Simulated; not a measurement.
(110) slab of rocksalt MgSe, 21.2 Å thick as cut, bare faces

Method: DFT, PBEsol, PAW, plane waves.

Command:

```sh
dft run in.yaml --threads 8 --pin off --max-ram 118750MiB --runs-dir r --events-out ev --progress --plain --backend cuda --devices 0,
```

The input less its lattice and atoms:

```yaml
kpoints:
  mp_grid: { grid: [6, 4, 1] }
hamiltonian:
  xc: pbesol
scf:
  occupations: { method: fermi_dirac, width: 0.01 }
relax:
  f_tol: 0.03
  max_steps: 80
  escape_saddle: false
  adjacent_minimum: "off"
output:
  forces: true
  eigenvalues: true
  populations: true
```

Start:

```
Se Mg
1.0
     2.72487   -2.72487    0.00000
     0.00000    0.00000    5.44975
   -24.17919  -24.17919    0.00000
Se Mg
12 12
Direct
  0.49584 0.00847 0.80925
  0.50202 0.99838 0.58508
  0.49884 0.99890 0.35837
  0.50296 0.99720 0.69711
  0.49571 0.00358 0.47234
  0.50008 0.00040 0.24717
  0.00065 0.50008 0.64065
  0.00673 0.50404 0.41550
  0.99522 0.50304 0.19140
  0.99762 0.50763 0.75301
  0.99656 0.50251 0.52722
  0.99129 0.50612 0.30247
  0.98983 0.00269 0.63996
  0.00276 0.99715 0.41571
  0.00614 0.00188 0.18915
  0.00704 0.99705 0.75289
  0.00245 0.00146 0.52818
  0.00496 0.99146 0.30252
  0.50122 0.50311 0.80885
  0.48744 0.49820 0.58447
  0.51073 0.50915 0.35926
  0.50172 0.49878 0.69722
  0.50130 0.50217 0.47123
  0.49553 0.50674 0.24585
```

Steps:

| step | energy less the first (eV) | largest force component (eV/Å) |
| --- | --- | --- |
| start | 0.000 | 0.801 |
| 1 | -0.367 | 0.301 |
| 2 | -0.440 | 0.261 |
| 3 | -0.470 | 0.104 |
| 4 | -0.475 | 0.013 |

A structure on the way, about -0.44 eV from the start:

```
Se Mg
1.0
     2.72487   -2.72487    0.00000
     0.00000    0.00000    5.44975
   -24.17919  -24.17919    0.00000
Se Mg
12 12
Direct
  0.50043 0.00196 0.81339
  0.50056 0.00135 0.58413
  0.50013 0.00190 0.35928
  0.49863 0.00140 0.69653
  0.50002 0.00167 0.47169
  0.50013 0.00217 0.24620
  0.99976 0.50136 0.64025
  0.00020 0.50188 0.41532
  0.99757 0.50234 0.18634
  0.99986 0.50265 0.75333
  0.99915 0.50158 0.52784
  0.99984 0.50173 0.30285
  0.99865 0.00125 0.64187
  0.00011 0.00164 0.41598
  0.00092 0.00176 0.19656
  0.00042 0.00236 0.76127
  0.00011 0.00147 0.52844
  0.00138 0.00118 0.30452
  0.50034 0.50107 0.80300
  0.49867 0.50129 0.58365
  0.50061 0.50175 0.35767
  0.49934 0.50103 0.69502
  0.50028 0.50158 0.47113
  0.49751 0.50184 0.23860
```

End:

```
Se Mg
1.0
     2.72487   -2.72487    0.00000
     0.00000    0.00000    5.44975
   -24.17919  -24.17919    0.00000
Se Mg
12 12
Cartesian
  -18.2862 -21.0088 0.0086
  -12.7821 -15.5063 0.0091
  -7.3356 -10.0596 0.0090
  -15.5207 -18.2450 0.0098
  -10.0542 -12.7782 0.0093
  -4.6234 -7.3471 0.0103
  -12.7468 -18.1954 2.7346
  -7.3002 -12.7493 2.7342
  -1.7977 -7.2451 2.7347
  -15.4593 -20.9072 2.7338
  -10.0282 -15.4770 2.7340
  -4.5616 -10.0108 2.7336
  -12.8164 -18.2655 0.0098
  -7.3449 -12.7936 0.0092
  -2.0651 -7.5136 0.0085
  -15.6499 -21.0972 0.0087
  -10.0655 -15.5147 0.0091
  -4.6622 -10.1111 0.0080
  -18.0176 -20.7404 2.7318
  -12.7378 -15.4614 2.7339
  -7.2660 -9.9903 2.7340
  -15.4202 -18.1439 2.7345
  -10.0168 -12.7410 2.7341
  -4.4343 -7.1566 2.7351
```

Self-consistency was reached.

Time: 15 s of wall time on one NVIDIA GB300 with 8 processor threads, on a host shared with other runs; peak host memory 2.4 GiB.

Problem. How much energy did the relaxation gain, and which atom moved most?

Solution. 0.47 eV in 4 steps, from a start with small random displacements; atom 15 (Mg) moved 0.31 Å, the median atom 0.05 Å (drift of the whole cell removed).
